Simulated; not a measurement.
Theory: DFT PBE, scalar-relativistic, plane waves, PAW. The final run on the 10-atom cell used 420 eV, a Γ-centred 18×18×2 mesh, 0.10 eV smearing and no spin polarisation.

Formation energies are uncorrected and refer to the elements' standard structures at the same level.

**Question.** Suggest a trial structure for a hexagonal metal with formula Al3Cu2, with a formation energy near −0.06 eV/atom and a density near 4.81 g/cm³, in a cell of 10 atoms. Its symmetry should be P-6m2 (No. 187).

**Answer.** Al3Cu2, space group P-6m2 (No. 187). Al on its first site is surrounded by 6 Cu at 2.59–2.60 Å and 6 Al at 2.81 Å; Al on its second site is surrounded by 3 Cu at 2.62 Å and 9 Al at 2.81–2.85 Å; Al on its third site has 3 Cu at 2.61 Å and 9 Al at 2.81–2.85 Å; around Cu on a site of symmetry -6m2 lie 6 Al at 2.61 Å and 6 Cu at 2.81 Å; 2 more sites not described.

```
CELL_PARAMETERS angstrom
2.81392 0.00000 0.00000
-1.40696 2.43693 0.00000
0.00000 0.00000 20.96644
ATOMIC_POSITIONS crystal
Al 0.33333 0.66667 0.90337
Al 0.33333 0.66667 0.09663
Al 0.33333 0.66667 0.29088
Al 0.33333 0.66667 0.70912
Al 0.66667 0.33333 0.40243
Al 0.66667 0.33333 0.59757
Cu 0.33333 0.66667 0.50000
Cu 0.66667 0.33333 0.00000
Cu 0.66667 0.33333 0.19278
Cu 0.66667 0.33333 0.80722
```

| Item | Value |
| --- | --- |
| Volume per atom | 14.38 Å³ |
| Density | 4.81 g/cm³ |
| Energy over the elements | −0.06 eV/atom |
| Gap on the 18×18×2 mesh of the 10-atom cell | 0 eV (a metal) |

The structure comes from a generated guess, relaxed at this level; another structure or a mixture of phases may lie lower. Other answers may fit too; this one was computed.

A structure relaxed within its symmetry needn't be a true minimum. Another cell of Al3Cu2 relaxed alike, in P-6m2, lies 23 meV/atom lower, so this cell isn't the stable form at this level.

Wall times with 10 atoms in the input, where recorded: PBE single point, 6.1 s; PBE cell relaxation (3 runs), 52 s to 6.6 min each. They ran on one thread of Arm Neoverse V2. Launch command: `dft run input.yaml --threads 1 --pin off --max-ram 2560MiB --backend cpu --events-out ev --progress --plain --runs-dir out`. This isn't a like-for-like benchmark. The hosts were shared, so the times are rough. The program was a development build.
